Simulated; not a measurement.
Method: DFT PBE, scalar-relativistic, plane waves, PAW. Cutoff 420 eV, Γ-centred meshes of about 0.25 Å⁻¹ or finer for metals and 0.3 Å⁻¹ for insulators (2π included), Gaussian smearing. No spin polarisation.

Temperature and zero-point effects are left out.

Two forms of Si3Sn2 were relaxed alike.

A.

```
CELL_PARAMETERS angstrom
-2.44990 2.44990 4.45359
2.44990 -2.44990 4.45359
2.44990 2.44990 -4.45359
ATOMIC_POSITIONS crystal
Si 0.50000 0.50000 0.00000
Si 0.50000 0.00000 0.50000
Si 0.00000 0.50000 0.50000
Sn 0.81834 0.81834 0.00000
Sn 0.18166 0.18166 0.00000
```

B.

```
CELL_PARAMETERS angstrom
3.92464 0.00000 0.00000
0.00000 3.92464 0.00000
0.00000 0.00000 7.06093
ATOMIC_POSITIONS crystal
Si 0.00000 0.00000 0.00000
Si 0.50000 0.00000 0.78544
Si 0.00000 0.50000 0.21456
Sn 0.50000 0.00000 0.35567
Sn 0.00000 0.50000 0.64433
```

Task: Which is lower in energy, and by how much?

Result: B is lower, by 48 meV/atom. A has space group I4/mmm (No. 139), 21.4 Å³/atom and no gap on its mesh; B has space group P-4m2 (No. 115), 21.8 Å³/atom and no gap. Counting Si atoms around Sn (those within 1.25 times the shortest such distance or 1.15 times the sum of covalent radii), A has Sn 5 and B has Sn 7. Even the lower one lies +0.35 eV/atom against the reference forms of the elements (uncorrected), so neither is stable at this level. In A, Si on a site of symmetry 4/mmm is surrounded by 4 Si at 2.45 Å and 2 Sn at 2.84 Å; Si on a site of symmetry mmm is surrounded by 2 Si at 2.45 Å and 4 Sn at 2.94 Å; around Sn lie 5 Si at 2.84–2.94 Å and 1 Sn at 3.24 Å. In B, Si on a site of symmetry -4m2 is surrounded by 4 Si at 2.48 Å and 4 Sn at 3.19 Å; Si on a site of symmetry 2mm has 2 Si at 2.48 Å and 5 Sn at 2.95–3.03 Å; around Sn lie 7 Si at 2.95–3.19 Å and 4 Sn at 3.44 Å. Both come from trial cells of a structure search.

With atoms moved at random, B ended within 5 meV/atom of its own energy, in a cell of lower symmetry. Other cells relaxed within their symmetry can be saddle points.

B is favoured even though its Si–Si bonds are slightly longer than A's (2.48 against 2.45 Å), so bond length alone doesn't set the order. The likelier cause is bond direction. In A the four-bonded Si is square planar and the bridging Si is linear, whereas in B the former is nearly tetrahedral and the latter bent, which suits silicon's directional sp³ bonding much better. The higher Sn count in B is no sign of stronger Si–Sn bonding, since these contacts are long in both forms and longer still in B.

The positive energy against the elements fits the known Si–Sn system, which has almost no mutual solubility and no stable intermediate compound. Both elements belong to group 14 and differ little in electronegativity, so there is little ionic gain to offset the size mismatch and the loss of complete tetrahedral networks. The comparison ranks only these two frameworks; an ordered diamond-like arrangement of the same composition could well lie lower.

Wall time of the runs, where recorded: PBE cell relaxation (2 runs, 5 atoms), 2.9 to 4.6 min each on one thread; PBE phonon run, 8.9 min on 3 threads. They ran on Arm Neoverse N1. Launch command of the longest: `dft run input.yaml --threads 3 --pin off --max-ram 7680MiB --backend cpu --events-out ev --progress --plain --runs-dir out`. Each time covers all that its run computed. The hosts were shared with other jobs. The program was a development build.
